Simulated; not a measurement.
# One slab under several functionals: CsCl AlRu (110), 3 layers

All-electron LAPW, scalar-relativistic, no spin–orbit coupling; no spin polarisation. Each functional has its own bulk lattice constant and relaxed 1×1 slab, with 16 to 20 Å of vacuum and a dipole correction.

```csv
functional,area (Å²),γ (J/m²),Φ (eV),Δd12 (%)
LDA,12.34,2.64,4.98,-1.2
PBE,12.76,?,4.71,-1.3
r²SCAN,12.58,?,4.77,-1.4
```

Task: Give the missing entry: row "PBE", column "γ (J/m²)".

Result: 2.22.

Task: What belongs in the row "r²SCAN", column "γ (J/m²)"?

Result: 2.41.

Time and hardware: 9 timed runs behind this needed 19 s to 7.8 min of wall time each (median 1.9 min), on 2 threads of Arm Neoverse V1 or Intel Xeon 6975P-C (Granite Rapids). Shared hosts; development build.
